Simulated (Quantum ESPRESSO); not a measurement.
# TePd (Pm-3m) in Quantum ESPRESSO: a series of runs

Aim: see how the results for TePd move with the level of theory and the settings. Levels: PBE, PBE+U. Tasks: single point.

Program: Quantum ESPRESSO 7.5. These are calculated values, not measurements. Logs are shortened: lines on timing, memory, paths and dates and some standing lists are left out, and cuts for length are marked.

## (1) Starting point

Symmetry: Pm-3m, No. 221, cubic system. The conventional cell has a = 3.631 Å, b = 3.631 Å, c = 3.631 Å, α = 90.00°, β = 90.00°, γ = 90.00°. Around Pd (site symmetry m-3m) lie 8 Te at 3.14 Å. Te (site symmetry m-3m) is surrounded by 8 Pd at 3.14 Å.

Measurements of this composition are mostly on another form, of space group No. 194.

## (2) Single point, PBE

Input file pw.in:

```
&CONTROL
  calculation = 'scf'
  prefix = 'pwscf'
  outdir = './tmp'
  pseudo_dir = './pseudo'
  tprnfor = .true.
  tstress = .true.
  disk_io = 'low'
/
&SYSTEM
  ibrav = 0
  nat = 2
  ntyp = 2
  ecutwfc = 60
  ecutrho = 440
  nbnd = 19
  occupations = 'smearing'
  smearing = 'fd'
  degauss = 0.00367493
/
&ELECTRONS
  conv_thr = 4d-10
  electron_maxstep = 120
  mixing_beta = 0.5
/
ATOMIC_SPECIES
Pd   106.4200 Pd_ONCV_PBE-1.0.oncvpsp.upf
Te   127.6000 Te_pbe_v1.uspp.F.UPF
CELL_PARAMETERS bohr
   6.8617715298    0.0000000000    0.0000000000
   0.0000000000    6.8617715298    0.0000000000
   0.0000000000    0.0000000000    6.8617715298
ATOMIC_POSITIONS bohr
Pd     0.0000000000    0.0000000000    0.0000000000
Te     3.4308857649    3.4308857649    3.4308857649
K_POINTS automatic
7 7 7 0 0 0
```

Input file pp_density.in:

```
&INPUTPP
  prefix = 'pwscf'
  outdir = './tmp'
  filplot = 'density.dat'
  plot_num = 0
/
&PLOT
  nfile = 1
  filepp(1) = 'density.dat'
  iflag = 3
  output_format = 6
  fileout = 'density.cube'
/
```

Input file pp_potential.in:

```
&INPUTPP
  prefix = 'pwscf'
  outdir = './tmp'
  filplot = 'potential.dat'
  plot_num = 11
/
&PLOT
  nfile = 1
  filepp(1) = 'potential.dat'
  iflag = 3
  output_format = 6
  fileout = 'potential.cube'
/
```

Potentials or basis: SSSP 1.3 efficiency PBE.

Command:

```bash
$ OMP_NUM_THREADS=1 pw.x -in pw.in > pw.out
$ OMP_NUM_THREADS=1 pp.x -in pp_density.in > pp_density.out
$ OMP_NUM_THREADS=1 pp.x -in pp_potential.in > pp_potential.out
```

pw.out:

```text
This program is part of the open-source Quantum ESPRESSO suite
     for quantum simulation of materials; please cite
[... 9 lines left out ...]
     --------------------
     sticks:   dense  smooth     PW     G-vecs:    dense   smooth      PW
     Sum        1649     885    261                50301    20341    3239

     Using Slab Decomposition

     bravais-lattice index     =            0
     lattice parameter (alat)  =       6.8618  a.u.
     unit-cell volume          =     323.0790 (a.u.)^3
     number of atoms/cell      =            2
     number of atomic types    =            2
     number of electrons       =        24.00
     number of Kohn-Sham states=           19
     kinetic-energy cutoff     =      60.0000  Ry
     charge density cutoff     =     440.0000  Ry
     scf convergence threshold =      4.0E-10
     mixing beta               =       0.5000
     number of iterations used =            8  plain     mixing
     Exchange-correlation= SLA  PW   PBE  PBE
                           (   1   4   3   4   0   0   0)

     celldm(1)=   6.861772  celldm(2)=   0.000000  celldm(3)=   0.000000
     celldm(4)=   0.000000  celldm(5)=   0.000000  celldm(6)=   0.000000

     crystal axes: (cart. coord. in units of alat)
               a(1) = (   1.000000   0.000000   0.000000 )
               a(2) = (   0.000000   1.000000   0.000000 )
               a(3) = (   0.000000   0.000000   1.000000 )

     reciprocal axes: (cart. coord. in units 2 pi/alat)
               b(1) = (  1.000000  0.000000  0.000000 )
               b(2) = (  0.000000  1.000000  0.000000 )
               b(3) = (  0.000000  0.000000  1.000000 )

     PseudoPot. # 1 for Pd read from file:
     Pd_ONCV_PBE-1.0.oncvpsp.upf
     Pseudo is Norm-conserving, Zval = 18.0
     Generated using ONCVPSP code by D. R. Hamann
     Using radial grid of 1410 points,  6 beta functions with:
                l(1) =   0
                l(2) =   0
                l(3) =   1
                l(4) =   1
                l(5) =   2
                l(6) =   2

     PseudoPot. # 2 for Te read from file:
     Te_pbe_v1.uspp.F.UPF
     Pseudo is Ultrasoft + core correction, Zval =  6.0
     Generated by new atomic code, or converted to UPF format
     Using radial grid of  891 points,  5 beta functions with:
                l(1) =   0
                l(2) =   0
                l(3) =   1
                l(4) =   1
                l(5) =   2
     Q(r) pseudized with  6 coefficients,  rinner =    1.800   1.800   1.800
                                                       1.800   1.800

     atomic species   valence    mass     pseudopotential
     Pd               18.00   106.42000     Pd( 1.00)
     Te                6.00   127.60000     Te( 1.00)

     48 Sym. Ops., with inversion, found

   Cartesian axes

     site n.     atom                  positions (alat units)
         1        Pd     tau(   1) = (   0.0000000   0.0000000   0.0000000  )
         2        Te     tau(   2) = (   0.5000000   0.5000000   0.5000000  )

     number of k points=    20  Fermi-Dirac smearing, width (Ry)=  0.0037
                       cart. coord. in units 2pi/alat
        k(    1) = (   0.0000000   0.0000000   0.0000000), wk =   0.0058309
        k(    2) = (   0.0000000   0.0000000   0.1428571), wk =   0.0349854
        k(    3) = (   0.0000000   0.0000000   0.2857143), wk =   0.0349854
        k(    4) = (   0.0000000   0.0000000   0.4285714), wk =   0.0349854
        k(    5) = (   0.0000000   0.1428571   0.1428571), wk =   0.0699708
        k(    6) = (   0.0000000   0.1428571   0.2857143), wk =   0.1399417
[... 12 lines left out ...]
        k(   19) = (   0.2857143   0.4285714   0.4285714), wk =   0.1399417
        k(   20) = (   0.4285714   0.4285714   0.4285714), wk =   0.0466472

     Dense  grid:    50301 G-vectors     FFT dimensions: (  45,  45,  45)

     Smooth grid:    20341 G-vectors     FFT dimensions: (  36,  36,  36)

     Initial potential from superposition of free atoms

     starting charge      23.9994, renormalised to      24.0000
     Starting wfcs are   14 randomized atomic wfcs +    5 random wfcs

     Self-consistent Calculation

     iteration #  1     ecut=    60.00 Ry     beta= 0.50
     Davidson diagonalization with overlap
     ethr =  1.00E-02,  avg # of iterations =  4.4

     total energy              =    -279.40706665 Ry
     estimated scf accuracy    <       0.63635554 Ry

     iteration #  2     ecut=    60.00 Ry     beta= 0.50
     Davidson diagonalization with overlap
     ethr =  2.65E-03,  avg # of iterations =  2.1

     total energy              =    -279.43719342 Ry
     estimated scf accuracy    <       1.57279338 Ry

     iteration #  3     ecut=    60.00 Ry     beta= 0.50
     Davidson diagonalization with overlap
     ethr =  2.65E-03,  avg # of iterations =  2.0
[... 43 lines left out ...]
     total energy              =    -279.70141745 Ry
     estimated scf accuracy    <       0.00000006 Ry

     iteration # 10     ecut=    60.00 Ry     beta= 0.50
     Davidson diagonalization with overlap
     ethr =  2.61E-10,  avg # of iterations =  2.0

     total energy              =    -279.70141746 Ry
     estimated scf accuracy    <          9.8E-09 Ry

     iteration # 11     ecut=    60.00 Ry     beta= 0.50
     Davidson diagonalization with overlap
     ethr =  4.07E-11,  avg # of iterations =  1.2

     End of self-consistent calculation

          k = 0.0000 0.0000 0.0000 (  2517 PWs)   bands (ev):

   -73.2984 -39.0084 -39.0084 -39.0084  -2.0037   7.8631   7.8631   8.8234
     8.8234   8.8234  10.0169  10.0169  10.0169  12.1422  17.0417  17.0417
    23.4396  23.4396  23.4396

          k = 0.0000 0.0000 0.1429 (  2537 PWs)   bands (ev):

   -73.2983 -39.0098 -39.0083 -39.0083  -1.8439   7.4889   7.9054   8.5031
     8.5031   8.8343   9.0903  10.5180  10.5180  13.1702  16.9866  17.9789
    21.7171  21.7171  22.2215

          k = 0.0000 0.0000 0.2857 (  2537 PWs)   bands (ev):

   -73.2982 -39.0130 -39.0081 -39.0081  -1.4277   5.9843   8.0036   8.0845
     8.0845   8.8590   9.0446  11.4311  11.4311  14.1829  16.8503  18.8114
    19.4784  19.4784  22.0341
[... 91 lines left out ...]
          k = 0.2857 0.4286 0.4286 (  2528 PWs)   bands (ev):

   -73.2978 -39.0146 -39.0145 -39.0118   0.2149   6.1317   6.1422   7.1923
     8.7092   9.1278   9.2959   9.8504  11.1455  12.4672  14.9257  15.2624
    18.1121  23.4884  26.4426

          k = 0.4286 0.4286 0.4286 (  2521 PWs)   bands (ev):

   -73.2977 -39.0143 -39.0143 -39.0143   0.5926   6.0074   6.0074   6.2552
     9.1903   9.1903  10.1323  10.8749  10.8749  13.1058  13.4337  13.4337
    16.0670  27.2316  27.2316

     the Fermi energy is    10.8549 ev

!    total energy              =    -279.70141746 Ry
     estimated scf accuracy    <          3.7E-11 Ry
     smearing contrib. (-TS)   =      -0.00091764 Ry
     internal energy E=F+TS    =    -279.70049983 Ry

     The total energy is F=E-TS. E is the sum of the following terms:
     one-electron contribution =    -150.84883162 Ry
     hartree contribution      =      84.40364167 Ry
     xc contribution           =     -39.15373029 Ry
     ewald contribution        =    -174.10157959 Ry

     convergence has been achieved in  11 iterations

     Forces acting on atoms (cartesian axes, Ry/au):

     atom    1 type  1   force =     0.00000000    0.00000000    0.00000000
     atom    2 type  2   force =     0.00000000    0.00000000    0.00000000

     Total force =     0.000000     Total SCF correction =     0.000000

     Computing stress (Cartesian axis) and pressure

          total   stress  (Ry/bohr**3)                   (kbar)     P=     -104.32
  -0.00070916   0.00000000   0.00000000         -104.32        0.00        0.00
   0.00000000  -0.00070916   0.00000000            0.00     -104.32        0.00
   0.00000000   0.00000000  -0.00070916            0.00        0.00     -104.32

=------------------------------------------------------------------------------=
   JOB DONE.
=------------------------------------------------------------------------------=
```

pp_density.out:

```text
This program is part of the open-source Quantum ESPRESSO suite
     for quantum simulation of materials; please cite
         "P. Giannozzi et al., J. Phys.:Condens. Matter 21 395502 (2009);
         "P. Giannozzi et al., J. Phys.:Condens. Matter 29 465901 (2017);
         "P. Giannozzi et al., J. Chem. Phys. 152 154105 (2020);
     in publications or presentations arising from this work. More details at

     IMPORTANT: XC functional enforced from input :
     Exchange-correlation= PBE
                           (   1   4   3   4   0   0   0)
     Any further DFT definition will be discarded
     Please, verify this is what you really want

     G-vector sticks info
     --------------------
     sticks:   dense  smooth     PW     G-vecs:    dense   smooth      PW
     Sum        1649     885    261                50301    20341    3239

     Using Slab Decomposition

     Calling punch_plot, plot_num =   0
     Writing data to file  density.dat
     Reading data from file  density.dat

     Writing data to be plotted to file density.cube
     Plot Type: 3D                     Output format: Gaussian cube

=------------------------------------------------------------------------------=
   JOB DONE.
=------------------------------------------------------------------------------=
```

pp_potential.out:

```text
This program is part of the open-source Quantum ESPRESSO suite
     for quantum simulation of materials; please cite
         "P. Giannozzi et al., J. Phys.:Condens. Matter 21 395502 (2009);
         "P. Giannozzi et al., J. Phys.:Condens. Matter 29 465901 (2017);
         "P. Giannozzi et al., J. Chem. Phys. 152 154105 (2020);
     in publications or presentations arising from this work. More details at

     IMPORTANT: XC functional enforced from input :
     Exchange-correlation= PBE
                           (   1   4   3   4   0   0   0)
     Any further DFT definition will be discarded
     Please, verify this is what you really want

     G-vector sticks info
     --------------------
     sticks:   dense  smooth     PW     G-vecs:    dense   smooth      PW
     Sum        1649     885    261                50301    20341    3239

     Using Slab Decomposition

     Calling punch_plot, plot_num =  11
     Writing data to file  potential.dat
     Reading data from file  potential.dat

     Writing data to be plotted to file potential.cube
     Plot Type: 3D                     Output format: Gaussian cube

=------------------------------------------------------------------------------=
   JOB DONE.
=------------------------------------------------------------------------------=
```

It took 17 s on 1 thread of Arm Neoverse V2, shared host; peak memory 0.16 GiB.

What came out:

```yaml
Free_energy: -3805.5317 eV
Pressure: -10.4 GPa
Band_gap_on_the_k_mesh: none (metal or under the smearing width)
```

The run has no spin-orbit coupling, so splittings on Te are missing.

## (3) Single point, PBE+U

pw.in: that of step 2 with these lines changed.

```diff
@@ -15,3 +15,3 @@
   ecutrho = 440
-  nbnd = 19
+  nbnd = 22
   occupations = 'smearing'
@@ -23,3 +23,3 @@
   electron_maxstep = 120
-  mixing_beta = 0.5
+  mixing_beta = 0.3
 /
@@ -37 +37,3 @@
 7 7 7 0 0 0
+HUBBARD {ortho-atomic}
+U Pd-4d 1.0
```

pp_density.in is that of step 2.

pp_potential.in is that of step 2.

Potentials or basis: SSSP 1.3 efficiency PBE.

Command:

```bash
$ OMP_NUM_THREADS=1 pw.x -in pw.in > pw.out
$ OMP_NUM_THREADS=1 pp.x -in pp_density.in > pp_density.out
$ OMP_NUM_THREADS=1 pp.x -in pp_potential.in > pp_potential.out
```

pw.out:

```text
This program is part of the open-source Quantum ESPRESSO suite
     for quantum simulation of materials; please cite
[... 9 lines left out ...]
     --------------------
     sticks:   dense  smooth     PW     G-vecs:    dense   smooth      PW
     Sum        1649     885    261                50301    20341    3239

     Using Slab Decomposition

     bravais-lattice index     =            0
     lattice parameter (alat)  =       6.8618  a.u.
     unit-cell volume          =     323.0790 (a.u.)^3
     number of atoms/cell      =            2
     number of atomic types    =            2
     number of electrons       =        24.00
     number of Kohn-Sham states=           22
     kinetic-energy cutoff     =      60.0000  Ry
     charge density cutoff     =     440.0000  Ry
     scf convergence threshold =      4.0E-10
     mixing beta               =       0.3000
     number of iterations used =            8  plain     mixing
     Exchange-correlation= SLA  PW   PBE  PBE
[... 233 lines left out ...]
       0.973 -0.000 -0.000  0.000  0.000
      -0.000  0.895 -0.000  0.000  0.000
      -0.000 -0.000  0.895  0.000  0.000
       0.000  0.000  0.000  0.973 -0.000
[... 120 lines left out ...]
   -73.0500 -38.7798 -38.7797 -38.7797   0.5282   5.8788   5.8788   6.1378
     8.9101   8.9101  10.0241  10.7612  10.7612  13.1217  13.4457  13.4457
    16.1218  27.1951  27.1951  28.3107  31.0348  31.0348

     the Fermi energy is    10.7651 ev

!    total energy              =    -279.67615636 Ry
     estimated scf accuracy    <          1.1E-10 Ry
     smearing contrib. (-TS)   =      -0.00091109 Ry
     internal energy E=F+TS    =    -279.67524527 Ry

     The total energy is F=E-TS. E is the sum of the following terms:
     one-electron contribution =    -151.07604267 Ry
     hartree contribution      =      84.65408196 Ry
     xc contribution           =     -39.17633843 Ry
     ewald contribution        =    -174.10157959 Ry
     Hubbard energy            =       0.02463346 Ry

     convergence has been achieved in  12 iterations

     Forces acting on atoms (cartesian axes, Ry/au):

     atom    1 type  1   force =     0.00000000    0.00000000    0.00000000
     atom    2 type  2   force =     0.00000000    0.00000000    0.00000000

     Total force =     0.000000     Total SCF correction =     0.000000

     Computing stress (Cartesian axis) and pressure

          total   stress  (Ry/bohr**3)                   (kbar)     P=     -102.85
  -0.00069916   0.00000000   0.00000000         -102.85        0.00        0.00
   0.00000000  -0.00069916   0.00000000            0.00     -102.85        0.00
   0.00000000   0.00000000  -0.00069916            0.00        0.00     -102.85

=------------------------------------------------------------------------------=
   JOB DONE.
=------------------------------------------------------------------------------=
```

pp_density.out:

```text
This program is part of the open-source Quantum ESPRESSO suite
     for quantum simulation of materials; please cite
         "P. Giannozzi et al., J. Phys.:Condens. Matter 21 395502 (2009);
         "P. Giannozzi et al., J. Phys.:Condens. Matter 29 465901 (2017);
         "P. Giannozzi et al., J. Chem. Phys. 152 154105 (2020);
     in publications or presentations arising from this work. More details at

     IMPORTANT: XC functional enforced from input :
     Exchange-correlation= PBE
                           (   1   4   3   4   0   0   0)
     Any further DFT definition will be discarded
     Please, verify this is what you really want

     G-vector sticks info
     --------------------
     sticks:   dense  smooth     PW     G-vecs:    dense   smooth      PW
     Sum        1649     885    261                50301    20341    3239

     Using Slab Decomposition

     Calling punch_plot, plot_num =   0
     Writing data to file  density.dat
     Reading data from file  density.dat

     Writing data to be plotted to file density.cube
     Plot Type: 3D                     Output format: Gaussian cube

=------------------------------------------------------------------------------=
   JOB DONE.
=------------------------------------------------------------------------------=
```

pp_potential.out:

```text
This program is part of the open-source Quantum ESPRESSO suite
     for quantum simulation of materials; please cite
         "P. Giannozzi et al., J. Phys.:Condens. Matter 21 395502 (2009);
         "P. Giannozzi et al., J. Phys.:Condens. Matter 29 465901 (2017);
         "P. Giannozzi et al., J. Chem. Phys. 152 154105 (2020);
     in publications or presentations arising from this work. More details at

     IMPORTANT: XC functional enforced from input :
     Exchange-correlation= PBE
                           (   1   4   3   4   0   0   0)
     Any further DFT definition will be discarded
     Please, verify this is what you really want

     G-vector sticks info
     --------------------
     sticks:   dense  smooth     PW     G-vecs:    dense   smooth      PW
     Sum        1649     885    261                50301    20341    3239

     Using Slab Decomposition

     Calling punch_plot, plot_num =  11
     Writing data to file  potential.dat
     Reading data from file  potential.dat

     Writing data to be plotted to file potential.cube
     Plot Type: 3D                     Output format: Gaussian cube

=------------------------------------------------------------------------------=
   JOB DONE.
=------------------------------------------------------------------------------=
```

Wall time 22 s (1 thread of Arm Neoverse V2, shared host); peak memory 0.16 GiB.

What came out:

```yaml
Free_energy: -3805.1880 eV
Pressure: -10.3 GPa
Band_gap_on_the_k_mesh: none (metal or under the smearing width)
```

Eigenvalues of the final occupation matrices:
```csv
site,spin,trace,eigenvalues
Pd 1 4d,each,4.63,0.89 0.89 0.89 0.97 0.97
```

Caveat: U without spin polarisation on a metal has little footing; the U is typed as a test and isn't derived for this compound. The run has no spin-orbit coupling, so splittings on Te are missing.

## (4) Single point, PBE+U

pw.in: that of step 3 with these lines changed.

```diff
@@ -7,3 +7,3 @@
   tstress = .true.
-  disk_io = 'low'
+  disk_io = 'nowf'
 /
@@ -38,2 +38,2 @@
 HUBBARD {ortho-atomic}
-U Pd-4d 1.0
+U Pd-4d 2.0
```

Command:

```bash
$ OMP_NUM_THREADS=1 pw.x -in pw.in > pw.out
```

Run time: 22 s. Hardware: 1 thread of Arm Neoverse V2, shared host; peak memory 0.16 GiB.

Results (log left out):

- Free energy: -3804.8613 eV
- Pressure: -10.1 GPa
- Band gap on the k mesh: none (metal or under the smearing width)

Levels at points of the mesh, in eV from the Fermi level:
```csv
k point,band 9,band 10,band 11,band 12,band 13,band 14,band 15,band 16
"(0.00, 0.00, 0.00)",-2.28,-2.28,-0.73,-0.73,-0.73,1.53,6.36,6.36
```

Eigenvalues of the final occupation matrices:
```tsv
site	spin	trace	eigenvalues
Pd 1 4d	each	4.65	0.90 0.90 0.90 0.97 0.97
```

Caveat: U without spin polarisation on a metal has little footing; the U is typed as a test and isn't derived for this compound. Spin-orbit coupling is left out, which matters for the levels of Te.

## (5) The runs side by side

| level | U | mixing beta | gap on the mesh (eV) | pressure (GPa) |
| --- | --- | --- | --- | --- |
| PBE | - | 0.5 | none | -10.4 |
| PBE+U | Pd d U = 1 eV | 0.3 | none | -10.3 |
| PBE+U | Pd d U = 2 eV | 0.3 | none | -10.1 |

Alike in all rows: task single point; potentials or basis SSSP 1.3 efficiency PBE; no spin polarisation; cell as given; k mesh 7 × 7 × 7; cutoff (eV) 816; smearing fermi-dirac 0.05 eV.

Every run on the cell as given and a fine mesh finds a metal. The pressure there spans -10.4 GPa (PBE) to -10.1 GPa (PBE+U); a positive pressure means that this level wants a larger cell, a negative one a smaller.

Caveats: U without spin polarisation on a metal has little footing (some runs); the U is typed as a test and isn't derived for this compound (some runs).

Absolute energies hang on the potentials; compare differences alone.
